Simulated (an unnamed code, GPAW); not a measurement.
# TiTeSe with PBE in single-zeta orbitals from a Python script

These are simulated results from GPAW 26.7.0, not measurements. The cell was built from a prototype and was relaxed with r2SCAN in plane waves (unnamed code). It may be hypothetical. It is a single sheet, repeated along a and b, with vacuum along c. All runs are without spin polarisation.

The sheet's in-plane cell has a = 3.683 Å, b = 3.683 Å (γ = 120.0°), and its outermost atoms lie 3.19 Å apart along the normal. Ti has 3 Se at 2.53 Å and 3 Te at 2.80 Å; Se has 3 Ti at 2.53 Å; Te has 3 Ti at 2.80 Å.

The basis is minimal: single zeta, one radial function for each shell that the log's basis lists. It describes the filled bands fairly and the empty ones poorly.

Input script:

```python
import json
from ase import Atoms
from gpaw import GPAW, PW, FermiDirac

atoms = Atoms(['Ti', 'Se', 'Te'],
              cell=[[3.68315542, 0.0, 0.0], [-1.84157771, 3.18970616, 0.0], [0.0, 0.0, 30.76255399]],
              scaled_positions=[[0.0, 0.0, 0.297293251], [0.333333333, 0.666666667, 0.342122468], [0.666666667, 0.333333333, 0.238274735]],
              pbc=True)
calc = GPAW(mode='lcao', basis='sz(dzp)', h=0.2, xc='PBE', kpts={'size': (6, 6, 1), 'gamma': True},
            occupations=FermiDirac(0.02), maxiter=100, legacy_gpaw=True, txt='gpaw.txt')
atoms.calc = calc
res = {'energy': atoms.get_potential_energy(force_consistent=True)}
res['electrons'] = calc.get_number_of_electrons()
res['k'] = calc.get_ibz_k_points().tolist()
res['levels'] = [calc.get_eigenvalues(kpt=i).tolist() for i in range(len(res['k']))]
points = [[0.0, 0.0, 0.0], [0.5, 0.0, 0.0], [0.333333, 0.333333, 0.0], [0.05, 0.0, 0.0]]
bands = calc.fixed_density(kpts=points, symmetry='off', txt='bands.txt')
res['points'] = [bands.get_eigenvalues(kpt=i).tolist() for i in range(len(points))]
json.dump(res, open('results.json', 'w'))
print('free energy (eV):', round(res['energy'], 5))
```

Command: `python run.py`.

The log gpaw.txt, trimmed of paths, versions and times, then the last line on the terminal. An iter line gives the energy in eV and the logarithms of the changes of orbitals (plane waves alone) and density (c: converged):

```
___ ___ ___ _ _ _
 |   |   |_  | | | |

 | | | | | . | | | |

 |__ |  _|___|_____|  26.7.0
 |___|_|

Input parameters:
  basis: sz(dzp)
  h: 0.2
  kpts: {gamma: True,
         size: (6, 6, 1)}
  maxiter: 100
  mode: lcao
  occupations: {fixmagmom: False,
                name: fermi-dirac,
                width: 0.02}
  xc: PBE

System changes: positions, numbers, cell, pbc, initial_charges, initial_magmoms

Initialize ...

species:
  Ti:
    name:    Titanium
    Z:       22.0
    valence: 12
    core:    10
    charge:  0.0  # [|e|]
    compensation charges:
      type: gauss
      rc: 0.38  # [Å]
      lmax: 2
    cutoffs:
      filter: 2.23  # [Å]
      core: 1.02  # [Å]
    projectors
    | kind |    occ | energy [eV] | rcut [Å] |

    |------|--------|-------------|----------|

    |   3s |  2.000 |     -62.623 |    1.270 |

    |   4s |  2.000 |      -4.466 |    1.270 |

    |   3p |  6.000 |     -38.862 |    1.058 |

    |   4p |  0.000 |      -1.466 |    1.058 |

    |   3d |  2.000 |      -4.258 |    1.058 |

    |    d |        |      22.953 |    1.058 |

    LCAO basis set for Ti:
      Name: sz(dzp)
      Number of radial functions: 5
      Number of spherical harmonics: 13
        l=0, rc=3.4375 Bohr: 3s-sz confined orbital
        l=0, rc=9.9062 Bohr: 4s-sz confined orbital
        l=1, rc=3.8906 Bohr: 3p-sz confined orbital
        l=1, rc=13.1094 Bohr: 4p-sz confined orbital
        l=2, rc=6.6250 Bohr: 3d-sz confined orbital
      Number of RI-basis functions 0

  Se:
    name:    Selenium
    Z:       34.0
    valence: 6
    core:    28
    charge:  0.0  # [|e|]
    compensation charges:
      type: gauss
      rc: 0.27  # [Å]
      lmax: 2
    cutoffs:
      filter: 1.77  # [Å]
      core: 2.67  # [Å]
    projectors
    | kind |    occ | energy [eV] | rcut [Å] |

    |------|--------|-------------|----------|

    |   4s |  2.000 |     -17.277 |    0.847 |

    |   4p |  4.000 |      -6.512 |    1.005 |

    |    s |        |       9.935 |    0.847 |

    |    p |        |      20.699 |    1.005 |

    |    d |        |       0.000 |    0.847 |

    LCAO basis set for Se:
      Name: sz(dzp)
      Number of radial functions: 2
      Number of spherical harmonics: 4
        l=0, rc=5.7344 Bohr: 4s-sz confined orbital
        l=1, rc=7.2656 Bohr: 4p-sz confined orbital
      Number of RI-basis functions 0

  Te:
    name:    Tellurium
    Z:       52.0
    valence: 6
    core:    46
    charge:  0.0  # [|e|]
    compensation charges:
      type: gauss
      rc: 0.36  # [Å]
      lmax: 2
    cutoffs:
      filter: 2.09  # [Å]
      core: 3.17  # [Å]
    projectors
    | kind |    occ | energy [eV] | rcut [Å] |

    |------|--------|-------------|----------|

    |   5s |  2.000 |     -15.089 |    1.180 |

    |   5p |  4.000 |      -5.955 |    1.196 |

    |    s |        |      12.123 |    1.180 |

    |    p |        |      21.256 |    1.196 |

    |    d |        |       0.000 |    1.238 |

    LCAO basis set for Te:
      Name: sz(dzp)
      Number of radial functions: 2
      Number of spherical harmonics: 4
        l=0, rc=6.2500 Bohr: 5s-sz confined orbital
        l=1, rc=8.0156 Bohr: 5p-sz confined orbital
      Number of RI-basis functions 0

Reference energy: -274118.229846  # eV

Spin-paired calculation

Convergence criteria:
 Maximum [total energy] change in last 3 cyles: 0.0005 eV / valence electron
 Maximum integral of absolute [dens]ity change: 0.0001 electrons / valence electron
 Maximum integral of absolute [eigenst]ate change: 4e-08 eV^2 / valence electron
 Maximum number of scf [iter]ations: 100
 (Square brackets indicate name in SCF output, whereas a 'c' in
 the SCF output indicates the quantity has converged.)

Symmetries present (total): 6

  ( 1  1  0)  ( 1  0  0)  ( 0  1  0)  ( 0 -1  0)  (-1  0  0)  (-1 -1  0)
  ( 0 -1  0)  ( 0  1  0)  (-1 -1  0)  (-1  0  0)  ( 1  1  0)  ( 1  0  0)
  ( 0  0  1)  ( 0  0  1)  ( 0  0  1)  ( 0  0  1)  ( 0  0  1)  ( 0  0  1)

36 k-points: 6 x 6 x 1 Monkhorst-Pack grid + [1/12,1/12,0.000000]
7 k-points in the irreducible part of the Brillouin zone
       k-points in crystal coordinates                weights
   0:     0.00000000    0.00000000    0.00000000          1/36
   1:     0.16666667    0.00000000    0.00000000          6/36
   2:     0.33333333   -0.16666667    0.00000000          6/36
   3:     0.33333333    0.00000000    0.00000000          6/36
   4:     0.33333333    0.33333333    0.00000000          2/36
   5:     0.50000000    0.33333333    0.00000000         12/36
   6:     0.50000000    0.50000000    0.00000000          3/36

Wave functions: LCAO
  Diagonalizer: Serial LAPACK
  Atomic Correction: dense with blas
  Data-type: complex

Occupation numbers: Fermi-Dirac:
  width: 0.0200  # eV

Eigensolver
   LCAO using direct dense diagonalizer

Densities:
  Coarse grid: 16*16*152 grid
  Fine grid: 32*32*304 grid
  Total Charge: 0.000000

Density mixing:
  Method: separate
  Backend: msr1
  Linear mixing parameter: 0.05
  old densities: 10
  Width of damping distribution: 1.1
  Damping of long wavelength oscillations: 20

Hamiltonian:
  XC and Coulomb potentials evaluated on a 32*32*304 grid
  Using the PBE Exchange-Correlation functional
  Interpolation: tri-quintic (5. degree polynomial)
  Poisson solver: FastPoissonSolver using
    Stencil: 8*3+1=25 point O(h^6) finite-difference Laplacian
    FFT axes: [np.int64(0), np.int64(1), np.int64(2)]
    FST axes: []

XC parameters: PBE with 2 nearest neighbor stencil

Total number of cores used: 1

Number of atoms: 3
Number of atomic orbitals: 21
Number of bands in calculation: 19
Number of valence electrons: 24
Bands to converge: occupied
Positions:
   0 Ti     0.000000    0.000000    9.145500    ( 0.0000,  0.0000,  0.0000)
   1 Se    -0.000000    2.126471   10.524561    ( 0.0000,  0.0000,  0.0000)
   2 Te     1.841578    1.063235    7.329939    ( 0.0000,  0.0000,  0.0000)

Unit cell:
           periodic     x           y           z      points  spacing
  1. axis:    yes    3.683155    0.000000    0.000000    16     0.1994
  2. axis:    yes   -1.841578    3.189706    0.000000    16     0.1994
  3. axis:    yes    0.000000    0.000000   30.762554   152     0.2024

  Lengths:   3.683155   3.683155  30.762554
  Angles:   90.000000  90.000000 120.000000

Effective grid spacing dv^(1/3) = 0.2102

iter:   1   -14.551658        c
iter:   2   -14.431962        c -1.30
iter:   3   -14.329405        c -1.36
iter:   4   -14.465852        c -1.62
iter:   5   -14.301346        c -1.55
iter:   6   -14.296196        c -2.17
iter:   7   -14.296142c       c -2.59
iter:   8   -14.295549c       c -2.81
iter:   9   -14.295546c       c -3.76
iter:  10   -14.295544c       c -3.92
iter:  11   -14.295543c       c -4.62c

Converged after 11 iterations.

Energy contributions relative to reference atoms: (reference = -274118.229846)

Kinetic:        +39.585284
Potential:      -37.556182
External:        +0.000000
XC:             -16.599740
Entropy (-ST):   -0.004561
Local:           +0.277375
SIC:             +0.000000
--------------------------
Free energy:    -14.297824
Extrapolated:   -14.295543

Showing only first 2 kpts
 Kpt  Band  Eigenvalues  Occupancy
  0    10     -2.81682    0.63120
  0    11     -2.81592    0.61212
  0    12     -2.37571    0.00000
  0    13     -2.37562    0.00000

  1    10     -4.03135    2.00000
  1    11     -3.57385    2.00000
  1    12     -2.58797    0.00001
  1    13     -1.90320    0.00000

Fermi level: -2.83230

No gap
No difference between direct/indirect transitions

free energy (eV): -14.29782
```

The gap in the log is over the mesh alone; results.json adds the listed points. PBE in single-zeta orbitals gives no gap (an overlap of 0.01 eV at the points read). On the same cell, plane-wave PBE (unnamed code, 12×12×1 k points and the special points) gives no gap (an overlap of 0.30 eV at the points read) and r2SCAN no gap (an overlap of 0.25 eV at the points read); on shared hosts these took about 22 and 55 core-seconds on the 3-atom cell. Spin-orbit coupling, left out in all these runs, can cut or reorder the gap by tenths of an eV, up to about 1 eV with Pb or Bi.

Spin-orbit coupling is left out, which matters wherever the heavy atoms make up the band edges.
